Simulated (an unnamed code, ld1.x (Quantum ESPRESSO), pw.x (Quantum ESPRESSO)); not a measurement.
## carbon: does the ultrasoft potential hold in the solid?

ld1.x (Quantum ESPRESSO) 7.5 input, shortened:

```
&input
   title='C', zed=6., rel=1, dft='PBE', iswitch=3,
   config='[He] 2s2 2p2 3d-2'
 /
 &inputp
   pseudotype=3, tm=.true., lloc=-1, rcloc=1.90,
   nlcc=.false.,
   which_augfun='PSQ', rmatch_augfun_nc=.true.
 /
5
2S  1  0   2.00   0.00  1.25  1.45  0.0
2S  1  0   0.00  -0.50  1.25  1.45  0.0
2P  2  1   2.00   0.00  2.75  3.25  0.0
2P  2  1   0.00  -0.05  2.75  3.25  0.0
3D  3  2  -2.00   0.45  2.45  2.85  0.0
 &test
   configts(1)='2s2 2p2'
 /
```

Atomic tests: cutoffs needed: 10 Ry and 18 Ry (the cutoffs (Ry, on a coarse ladder) from which the occupation-weighted sum of valence levels, in a spherical-Bessel basis at the reference potential, stays within 10 and 1 mRy of its value at 400 Ry); ghost test: no extra level below or beside the all-electron valence levels (s, p, d, f tested) (spherical-Bessel basis up to 400 Ry, 20 bohr box); configuration tests: 2 of 7 tests not solved or not reliable.

Crystal test: bcc C in pw.x 7.5, no spin, 18³ k-points, Fermi–Dirac smearing 0.01 Ry, cutoffs 40/320 Ry. The lattice is a test structure that the element need not adopt, and mesh and smearing are coarse.

pw.x input:

```
&control
  calculation='scf', prefix='x', pseudo_dir='./', outdir='./tmp', tstress=.true., disk_io='none'
/
&system
  ibrav=0, nat=1, ntyp=1, ecutwfc=40, ecutrho=320, nbnd=9,
  occupations='smearing', smearing='fd', degauss=0.01
/
&electrons
  conv_thr=1e-09, mixing_beta=0.4, electron_maxstep=70
/
ATOMIC_SPECIES
C 1.0 C.UPF
CELL_PARAMETERS angstrom
  -1.17891406 1.17891406 1.17891406
  1.17891406 -1.17891406 1.17891406
  1.17891406 1.17891406 -1.17891406
ATOMIC_POSITIONS crystal
C 0.0000 0.0000 0.0000
K_POINTS automatic
18 18 18 0 0 0
```

```bash
pw.x < C.scf.in > C.scf.out
```

Question: How does the run end?

Answer: Failed (cdiaghg: S matrix not positive definite). The largest radius (3.25 bohr) exceeds half the bond length (1.93 bohr), so the spheres overlap, which is one possible source of error among others. Atomic configuration tests: 2 of 7 tests not solved or not reliable. The logarithmic derivative shows an extra or strongly shifted pseudo pole above the reference energy (p near 1.28 Ry). The log shows:

```
Message from routine setup:
     using ibrav=0 with symmetry is DISCOURAGED, use correct ibrav instead
     lattice parameter (alat)  =       3.8587  a.u.
     unit-cell volume          =      44.2286 (a.u.)^3
     number of electrons       =         4.00
     number of Kohn-Sham states=            9
     kinetic-energy cutoff     =      40.0000  Ry
     charge density cutoff     =     320.0000  Ry
     scf convergence threshold =      1.0E-09
     Exchange-correlation= PBE
     number of k points=   195  Fermi-Dirac smearing, width (Ry)=  0.0100
     iteration #  1     ecut=    40.00 Ry     beta= 0.40
     Error in routine cdiaghg (31):
     S matrix not positive definite
```
